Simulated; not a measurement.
NaYS2: single run

The command:

```bash
dft run input.yaml --threads 1 --pin off --max-ram 2560MiB --backend cpu --events-out ev --progress --plain --runs-dir out
```

Input:

```yaml
crystal:
  lattice:
    - [3.80779333, 0.0053295, -0.00141075]
    - [-1.89928103, 3.30662759, 0.00904857]
    - [-1.90471636, 1.11654234, 6.43869556]
  atoms:
    - { symbol: "Y", position: [0.482609, 0.465, 0.488186] }
    - { symbol: Na, position: [0.0152, 0.983585, 0.982232] }
    - { symbol: S, position: [0.229723, 0.721135, 0.727624] }
    - { symbol: S, position: [0.769486, 0.221563, 0.283671] }
kpoints:
  mp_grid: { grid: [6, 6, 3], shift: [0.5, 0.5, 0.0] }
magnetization:
  spin-polarized: false
scf:
  occupations: { method: fermi_dirac, width: 0.0404 }
  max_iter: 60
hamiltonian:
  pseudopotentials: { kind: paw }
  xc: pbe
basis:
  ecutwfc: 420
output:
  forces: true
  stress: true
  eigenvalues: true
```

Origin of the cell: a known structure type with other elements, at an estimated volume, so it need not be a known compound.

Output:

```
Error: YAML parse error: error: line 14 column 3: unknown field `spin-polarized`, expected one of spin_polarized, noncollinear, spin_orbit, initial_magnetization, per_species, retry_lost_moments, magnetic_field, spin_locking, spin_spiral
  --> <input>:14:3
   |
12 |   mp_grid: { grid: [6, 6, 3], shift: [0.5, 0.5, 0.0] }
13 | magnetization:
14 |   spin-polarized: false
   |   ^ unknown field `spin-polarized`, expected one of spin_polarized, noncollinear, spin_orbit, initial_magnetization, per_species, retry_lost_moments, magnetic_field, spin_locking, spin_spiral
15 | scf:
16 |   occupations: { method: fermi_dirac, width: 0.0404 }
   |
```

Why did it fail?

It holds a misspelt key: `magnetization.spin_polarized` typed as spin-polarized. The program refused the input.

Run time: the run behind this (4 atoms in its input) lasted 0.01 s of wall time on one thread of Arm Neoverse V1. The host was shared, and the program was a development build.
